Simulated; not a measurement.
The calculation used DFT PBE, scalar-relativistic, plane waves, PAW. Settings: cutoff 420 eV, Γ-centred meshes spaced at most about 0.3 Å⁻¹, and about 0.25 Å⁻¹ or finer for metals (2π included), Gaussian smearing. No spin polarisation.

These are static total energies at zero pressure.

Question: Order these relaxed structures of In3F by energy, lowest first, with the energy over the lowest of them.
1.

Space group R-3c:H (No. 167). a = 6.736 Å, b = 6.736 Å, c = 14.626 Å, α = 90.00°, β = 90.00°, γ = 120.00°
```csv
atom,site,symmetry,x,y,z
In,18e,.2,0.2939,0.2939,0.2500
F,6b,-3.,0.3333,0.6667,0.1667
```

2.

Space group Im-3m (No. 229). a = 5.802 Å, b = 5.802 Å, c = 5.802 Å, α = 90.00°, β = 90.00°, γ = 90.00°
```json
{"atom": "In", "site": "6b", "symmetry": "4/mm.m", "x": "0.5000", "y": "0.0000", "z": "0.0000"}
{"atom": "F", "site": "2a", "symmetry": "m-3m", "x": "0.0000", "y": "0.0000", "z": "0.0000"}
```

3.

Space group I4/mmm (No. 139). a = 4.960 Å, b = 4.960 Å, c = 7.321 Å, α = 90.00°, β = 90.00°, γ = 90.00°
| atom | site | symmetry | x | y | z |
| --- | --- | --- | --- | --- | --- |
| In | 2b | 4/mmm | 0.5000 | 0.5000 | 0.0000 |
| In | 4d | -4m2 | 0.5000 | 0.0000 | 0.2500 |
| F | 2a | 4/mmm | 0.0000 | 0.0000 | 0.0000 |

4.

Space group Pm-3m (No. 221). a = 4.545 Å, b = 4.545 Å, c = 4.545 Å, α = 90.00°, β = 90.00°, γ = 90.00°
```csv
atom,site,symmetry,x,y,z
In,3c,4/mm.m,0.0000,0.5000,0.5000
F,1a,m-3m,0.0000,0.0000,0.0000
```

Answer: 2 (0 meV/atom), 1 (11 meV/atom), 3 (72 meV/atom), 4 (116 meV/atom). Counting In atoms around F (those within 1.25 times the shortest such distance or 1.15 times the sum of covalent radii; a plus sign parts nearer from farther groups; the shortest distance is added where it is long for a bond): cell 2 has F 6 from 2.9 Å; cell 1 has F 6 from 2.7 Å; cell 3 has F 8+6 from 3.1 Å; cell 4 has F 12 from 3.2 Å. All come from invented guesses.

For metals, differences of a few meV/atom aren't resolved. Cells relaxed within their symmetry can be saddle points. Some structure types and database cells were kept out of the candidates from the start, so a known form may be missing.
